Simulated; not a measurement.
Input

```yaml
crystal:
  lattice:
    - [-1.5650119764, 1.5650119764, 1.5650119764]
    - [1.5650119764, -1.5650119764, 1.5650119764]
    - [1.5650119764, 1.5650119764, -1.5650119764]
  atoms:
    - { symbol: Mo, position: [0.0, 0.0, 0.0] }
hamiltonian:
  xc: revpbe
  pseudopotentials:
    kind: paw
    paw:
      Mo: "pseudopotentials/Mo.paw"
basis:
  ecutwfc: 420
  fft_grid_basis: typed
kpoints:
  mp_grid: { grid: [23, 23, 23], shift: [0, 0, 0] }
magnetization:
  spin_polarized: false
scf:
  occupations: { method: fermi_dirac, width: 0.1 }
output:
  stress: true
```

Terminal output

```
Engine: dft, x86_64-unknown-linux-gnu
Pseudopotentials: kind: paw
Pseudopotential: Mo, paw, valence charge 14, recommended cutoff 420 eV (normal) 
Functional definition: revPBE
  parameter kappa = 1.245
  parameter beta = 0.06672455060314922
  exchange = pbe_x(kappa = kappa, mu = beta*pi^2/3)
  correlation = pbe_c(beta = beta)
Crystal: 1 atoms, lattice volume = 15.333 Å³
Basis set: ecut = 420 eV, 321 PW (Γ)
Bands: 11, of which v1, the nominal top of the filled ones, is band 7 counted from 1 (6 counted from 0)
Symmetry: 48 space group operations
Space group: Im-3m (ITA 229), of the structure as read, at distance tolerance 2.5e-5 Å
k-points: 364 of 12167
Non-local potential: Mo, projectors of the file, l = 0: 3, l = 1: 2, l = 2: 2, l = 3: 1
PAW form: soft (Blöchl's): semilocal exchange-correlation on the pseudo side does not see the compensation charge
PAW frozen core: Mo, regenerated for the run's functional, and the local potential with it (the file was generated under x = pbe(κ = 0.804, μ = 0.2195149727645171), c = pbe(β = 0.06672455060314922))
PAW one-centre angular grid: Mo, 590 points (default); XC on 64 Gauss nodes
Initial density: superposition of atomic densities (neutral atoms: chi_scale 0, normalization atom), corrected by the library's trained network
Initial wavefunctions: pseudopotential atomic-orbital guess
Functional: x = revpbe(κ = 1.245, μ = 0.2195149727645171), c = pbe(β = 0.06672455060314922)
SCF iter   1: F=—  HF=-4961.000580 eV  |F-HF|=—  |Δ(HF+E_count)|=         —  Δρ=3.03e-3  dr2=6.35e-4  ethr=1.77e-3  ⟨swp⟩=5.0  Hψ=23411  notcnv=0
SCF iter   2: F=—  HF=-4961.000548 eV  |F-HF|=—  |Δ(HF+E_count)|=   3.19e-5  Δρ=1.47e-3  dr2=1.25e-4  ethr=4.54e-6  ⟨swp⟩=2.1  Hψ=8116  notcnv=0
SCF iter   3: F=—  HF=-4961.000568 eV  |F-HF|=—  |Δ(HF+E_count)|=   2.06e-5  Δρ=2.94e-4  dr2=1.07e-5  ethr=8.92e-7  ⟨swp⟩=2.0  Hψ=6498  notcnv=0
SCF iter   4: F=—  HF=-4961.000565 eV  |F-HF|=—  |Δ(HF+E_count)|=   3.54e-6  Δρ=5.30e-5  dr2=1.45e-7  ethr=7.65e-8  ⟨swp⟩=2.6  Hψ=5913  notcnv=0
iter 5 did not close the SCF: its close was put off for the readings that it lacked (scf_convergence_deferred on its scf_iter line)
SCF iter   5: F=-4961.000565 eV  HF=-4961.000565 eV  |F-HF|=8.57e-10  |Δ(HF+E_count)|=   1.75e-8  Δρ=6.24e-6  dr2=2.53e-9  ethr=1.03e-9  ⟨swp⟩=2.2  Hψ=6515  notcnv=0
SCF iter   6: F=-4961.000565 eV  HF=-4961.000565 eV  |F-HF|=1.11e-10  |Δ(HF+E_count)|=  1.37e-10  Δρ=2.07e-6  dr2=2.02e-10  ethr=1.81e-11  ⟨swp⟩=1.2  Hψ=12432  notcnv=0
SCF 1 converged in 6 iterations: F = -4961.000565 eV  dr2 = 2.02e-10
SCF converged after 6 iterations
Free energy (F): -4961.000565 eV
Harris-Foulkes:  -4961.000565 eV  (|F-HF|=1.11e-10)
Internal energy: -4960.981306 eV  (E = F + TS)
E sigma→0 (E₀):  -4960.990935 eV
Entropy (-TS):   -0.019259 eV (-19.259 meV/atom)
Fermi energy:    21.637960 eV
--- Per-component energies (eV) ---
  E_band       = -47.782617
  E_kinetic    = 441.946835
  E_local      = -769.181979  (includes V_loc(G=0)·N_el)
  E_nonlocal   = 142.050959
  E_hartree    = 255.229670
  E_xc         = -184.078218
  E_vxc        = -229.606389  (∫ρ·V_xc dr)
  E_paw        = -3206.141656  (= ΣΔE_a)
  E_vpaw       = -143.451122  (= ΣTr[D̂ρ^β])
  E_aug_tail   = 0.000048  (compensation charges beyond the density's cutoff)
  E_ewald      = -1640.741375
  E_core_change = -0.065588  (= ΣΔE_core)
  E_smearing   = -0.019259  (= −TS)
  E_closure    = 0.000000  (closes the sum)
  Σ components = -4961.000565   (vs F -4961.000565, Δ=0.00e0)
--- Stress (GPa, compression-positive) ---
       10.726485       0.000000       0.000000
        0.000000      10.726485      -0.000000
        0.000000      -0.000000      10.726485
  P = ⅓ Tr σ = 10.7265 GPa (107.265 kbar)
```

The revPBE equation of state behind this took 5.3 s of wall time on one thread (processor not recorded). The program was a development build.
